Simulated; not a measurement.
Theory: DFT PBE, scalar-relativistic, plane waves, PAW. Settings: cutoff 420 eV, Γ-centred meshes spaced at most about 0.3 Å⁻¹, and about 0.25 Å⁻¹ or finer for metals (2π included), Gaussian smearing. No spin polarisation.

All energies are static (0 K, no zero-point motion).

Compare these two cells of Y₃Ti, each relaxed at this level.

A.

```
CELL_PARAMETERS angstrom
-2.41845 2.41845 4.78311
2.41845 -2.41845 4.78311
2.41845 2.41845 -4.78311
ATOMIC_POSITIONS crystal
Y 0.50000 0.50000 0.00000
Y 0.25000 0.75000 0.50000
Y 0.75000 0.25000 0.50000
Ti 0.00000 0.00000 0.00000
```

B.

```
CELL_PARAMETERS angstrom
4.81836 0.00000 0.00000
0.00000 4.81836 0.00000
0.00000 0.00000 4.81836
ATOMIC_POSITIONS crystal
Y 0.00000 0.50000 0.50000
Y 0.50000 0.00000 0.50000
Y 0.50000 0.50000 0.00000
Ti 0.00000 0.00000 0.00000
```

Task: Which arrangement of the elements on these sites is preferred, and by what margin?

Result: They are level within the accuracy (4 meV/atom apart, with B the lower in these runs). The two share one framework of sites and differ in which element sits where. A has the TiAl3 (D0_22) type, space group I4/mmm (No. 139), 28.0 Å³/atom and no gap on its mesh; B has the Cu3Au (L1_2) type, space group Pm-3m (No. 221), 28.0 Å³/atom and no gap. Counting all near atoms (those within 1.25 times the shortest distance at each site), A and B both have Y 12, Ti 12. Even the lower one lies +0.22 eV/atom against the reference forms of the elements (uncorrected), so neither is stable at this level. In A, Y on a site of symmetry 4/mmm is surrounded by 8 Y at 3.40 Å and 4 Ti at 3.42 Å; Y on a site of symmetry -4m2 has 4 Ti at 3.40 Å and 8 Y at 3.40–3.42 Å; Ti has 12 Y at 3.40–3.42 Å. In B, Y has 4 Ti at 3.41 Å and 8 Y at 3.41 Å; Ti has 12 Y at 3.41 Å. Both come from invented guesses.

For metals, differences of a few meV/atom aren't resolved. Cells relaxed within their symmetry can be saddle points.
